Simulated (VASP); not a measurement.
# H₂Te: how does this run end? (NMR shieldings and orbital susceptibility)

H₂Te, molecule in box, 3 atoms in the cell. PBE, GIPAW shieldings; PAW potentials Te_GW, H_GW (PBE set).

INCAR:
```
SYSTEM = TeH2
GGA      = PE             ! functional
PREC     = Accurate       ! precision mode
ENCUT    = 450            ! plane-wave cutoff, eV
EDIFF    = 1E-8           ! SCF threshold, eV
LREAL    = .False.        ! projectors in reciprocal space
LASPH    = .True.         ! aspherical terms in the spheres
ALGO     = Normal         ! electronic algorithm
NELM     = 120            ! most SCF steps
LWAVE    = .False.        ! write WAVECAR
LCHARG   = .False.        ! write CHGCAR
LCHIMAG  = .True.       
LNMR_SYM_RED= .True.       
NLSPLINE = .True.       
ISMEAR   = 0              ! smearing method
SIGMA    = 0.01           ! smearing width, eV
```

KPOINTS:
```
Automatic mesh
0
Gamma
  1 1 1
  0 0 0
```

POSCAR:
```
TeH2
1.0
    9.4200000000      0.0000000000      0.0000000000
    0.0000000000      9.9200000000      0.0000000000
    0.0000000000      0.0000000000      8.8000000000
Te H
1 2
Direct
    0.5754034002      0.4331098760      0.5448977273
    0.5406581720      0.5967389123      0.5457045455
    0.4245965998      0.4032610877      0.4542954545
```

Commands:
```
cat potpaw_PBE.64/Te_GW/POTCAR potpaw_PBE.64/H_GW/POTCAR > POTCAR
mpirun -np 4 vasp_gam > vasp.out
```

## Answer

VASP stops with «The Gamma-only version (vasp_gam) does not support the use of LCHIMAG = .TRUE.. Please use vasp_std or vasp_ncl».

Cause: the Gamma-only program.

Changes that mend it:
```
- vasp_gam
+ vasp_std
```
